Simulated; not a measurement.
# Gap and volume across the chalcopyrite alloy of ZnGeAs2 and CdGeAs2

Calculated with an electronic-structure code (density functional theory, PAW, plane waves); no spin–orbit coupling unless a column names it. Quasirandom supercells of 64 atoms; x is the share of CdGeAs2. The table shows one arrangement for each x. Cell lengths and atoms (angles held) relaxed with PBEsol at the single k point (¼, ¼, ¼) without its symmetry partners; gaps are single points at Γ of the supercell, onto which other points of the small cell's zone fold.

```json
{"x": "0.062", "volume per atom (Å³)": "22.51", "HSE06 gap (eV)": "1.09"}
{"x": "0.375", "volume per atom (Å³)": "23.32", "HSE06 gap (eV)": "0.85"}
{"x": "0.500", "volume per atom (Å³)": "23.63", "HSE06 gap (eV)": "0.80"}
{"x": "0.938", "volume per atom (Å³)": "24.79", "HSE06 gap (eV)": "0.60"}
```

Replacing Zn with Cd expands the lattice almost linearly, from 22.51 to 24.79 Å³ per atom, while the gap falls at every step, from 1.09 to 0.60 eV. The expansion follows from the larger radius of Cd and its longer bonds to As. The narrowing probably has the same origin: the conduction-band edge in these compounds is largely antibonding cation s–As s in character, so longer bonds and weaker overlap lower it relative to the As p valence edge. Differences between the Zn and Cd s and d levels also contribute, and the data do not separate this chemical effect from that of volume.

Both intermediate gaps lie slightly below a straight line between the outermost compositions, which suggests modest downward bowing, as is common in semiconductor alloys with size-mismatched cations. The deviation is small enough that local cation order could alter it, so a bowing parameter would be premature. The smooth change in volume and gap is no evidence of miscibility, which depends on the free energy of mixing.

Run times: 8 timed runs behind this (inputs of 64 atoms) took 12 to 64 s of wall time each (median 34 s), on one NVIDIA GB300 GPU, with 8 threads of Arm Neoverse V2. Launch command: `dft run in.yaml --threads 8 --pin off --max-ram 118750MiB --runs-dir r --events-out ev --progress --plain --backend cuda --devices 0,`. The hosts were shared, and the program was a development build.
